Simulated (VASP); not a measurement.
A run of VASP 6.6.1 is set up as follows.

The input POSCAR:

```
CuO
1.0
    2.8363251100      0.0000000000      0.0000000000
   -1.4181625500      2.4563296000      0.0000000000
    0.0000000000      0.0000000000      2.7681127800
Cu O
1 1
Direct
    0.0000000000      0.0000000000      0.0000000000
    0.6666666667      0.3333333333      0.5000000000
```

File INCAR.step1:

```
SYSTEM = CuO
PREC = Accurate
ENCUT = 900
EDIFF = 1E-6
ISMEAR = -1
SIGMA = 0.05
LREAL = .False.
LASPH = .True.
NELM = 60
ALGO = Normal
ISIF = 2
LWAVE = .False.
LCHARG = .True.
LMAXMIX = 4
GGA = PE
NBANDS = 16
```

File KPOINTS.step1:

```
Automatic mesh
0
Gamma
  11 11 10
  0 0 0
```

The input INCAR.step2:

```
SYSTEM = CuO
PREC = Accurate
ENCUT = 900
EDIFF = 1E-6
ISMEAR = 0
SIGMA = 0.05
LREAL = .False.
LASPH = .True.
NELM = 60
ALGO = Normal
ISIF = 2
LWAVE = .False.
LCHARG = .False.
LMAXMIX = 4
GGA = PE
NBANDS = 16
ICHARG = 11
```

Contents of KPOINTS.step2:

```
path GMKGALHA,LM,KH
15
line-mode
reciprocal
 0.0000000000  0.0000000000  0.0000000000  G
 0.5000000000  0.0000000000  0.0000000000  M

 0.5000000000  0.0000000000  0.0000000000  M
 0.3333333333  0.3333333333  0.0000000000  K

 0.3333333333  0.3333333333  0.0000000000  K
 0.0000000000  0.0000000000  0.0000000000  G

 0.0000000000  0.0000000000  0.0000000000  G
 0.0000000000  0.0000000000  0.5000000000  A

 0.0000000000  0.0000000000  0.5000000000  A
 0.5000000000  0.0000000000  0.5000000000  L

 0.5000000000  0.0000000000  0.5000000000  L
 0.3333333333  0.3333333333  0.5000000000  H

 0.3333333333  0.3333333333  0.5000000000  H
 0.0000000000  0.0000000000  0.5000000000  A

 0.5000000000  0.0000000000  0.5000000000  L
 0.5000000000  0.0000000000  0.0000000000  M

 0.3333333333  0.3333333333  0.0000000000  K
 0.3333333333  0.3333333333  0.5000000000  H
```

Potentials or basis: VASP PAW PBE potentials, release 64 (Cu, O_h).

Command:

```console
$ cat potpaw_PBE.64/Cu/POTCAR potpaw_PBE.64/O_h/POTCAR > POTCAR
$ cp INCAR.step1 INCAR
$ cp KPOINTS.step1 KPOINTS
$ mpirun -np 1 vasp_std > vasp.out
$ cp INCAR.step2 INCAR
$ cp KPOINTS.step2 KPOINTS
$ mpirun -np 1 vasp_std > vasp.out
```

(1) Predict the band gap along the path.

Results:

(1) none (metal or under the smearing width).

Caveat: an odd number of electrons without spin polarisation forces a metal; a magnetic or distorted state may lie lower; the run has no spin polarisation; semilocal functionals often make such compounds metallic where correlation or magnetic order opens a gap, which also shifts bond lengths.

Run time: the PBE band structure behind this (2 atoms in its input) took 40 s of wall time on one MPI rank of Intel Xeon 6975P-C (Granite Rapids). The host was shared, so the time is rough.
